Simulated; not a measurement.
## What strain does to CsCl (zincblende)

CsCl in the zincblende structure, relaxed with r2SCAN. The symmetry is F-43m (No. 216, cubic); conventional cell a = 7.811 Å, 59.58 Å³ an atom. Around Cs lie 4 Cl at 3.38 Å; around Cl lie 4 Cs at 3.38 Å.

The axes x, y and z are those of this cell:
```
CELL_PARAMETERS angstrom
0.00000 3.90564 3.90564
3.90564 0.00000 3.90564
3.90564 3.90564 0.00000
ATOMIC_POSITIONS crystal
Cs 0.00000 0.00000 0.00000
Cl 0.25000 0.25000 0.25000
```

Unstrained: With PBE the valence top lies at W and the conduction bottom at Γ, 4.331 eV higher; the smallest vertical gap, at Γ, is 4.558 eV. The r2SCAN gap is indirect, 4.934 eV (W to Γ), below the direct gap of 5.160 eV at Γ. With HSE06 the valence top lies at W and the conduction bottom at Γ, 5.514 eV higher; the smallest vertical gap, at Γ, is 5.752 eV. Meshes: PBE 6×6×6, r2SCAN 6×6×6, HSE06 4×4×4. Strains are changes of length per length, and xy shears are angles. After each strain the atoms were relaxed again with r2SCAN in this cell and within any symmetry left, so distortions that break it or need a larger cell weren't tested; points keep the names that they have in the unstrained zone. All values are calculated for a non-magnetic cell, which may be hypothetical.

Changes of the least gap in eV (an overlap counts as a negative gap):

| strain | volume change (%) | space group | PBE | r2SCAN | HSE06 | energy rise, r2SCAN (meV/atom) |
| --- | --- | --- | --- | --- | --- | --- |
| biaxial +1.12 % in x and y, z held | +2.3 | I-4m2 | -0.035 | -0.026 | -0.037 | 1.2 |
| xy shear, engineering strain (angle) -1.34 % | 0.0 | Imm2 | 0.000 | 0.000 | – | 0.1 |

Biaxial +1.12 % in x and y, z held. HSE06: the gap goes from 5.514 to 5.476 eV (-0.037 eV). Stress change with r2SCAN, compression positive: xx -0.19, yy -0.19, zz -0.18 GPa.

Xy shear, engineering strain (angle) -1.34 %. r2SCAN: the gap goes from 4.934 to 4.934 eV (0.000 eV). Stress change with r2SCAN, compression positive: xx 0.00, yy 0.00, zz 0.00, xy +0.02 GPa.

The runs are scalar-relativistic, without spin-orbit coupling.

The meshes of the hybrids are coarse, so their gaps aren't converged to the digits shown.

For some runs the program warns that the potential is rough where the density is thin, which bears on the empty states there.

Wall-clock times with 2 atoms in the input: PBE single point (3 runs), 1.1 to 7.2 s each; r2SCAN single point (3 runs), 2.8 to 15 s each; HSE06 single point (2 runs), 26 s to 2.4 min each. They ran on 4 threads of Arm Neoverse V1 (where recorded). Launch command of the longest: `dft run input.yaml --threads 4 --pin off --max-ram 3686MiB --backend cpu --events-out ev --progress --plain --runs-dir out`. Each time covers all that its run computed. Some hosts were shared, so the times are rough. The program was a development build.
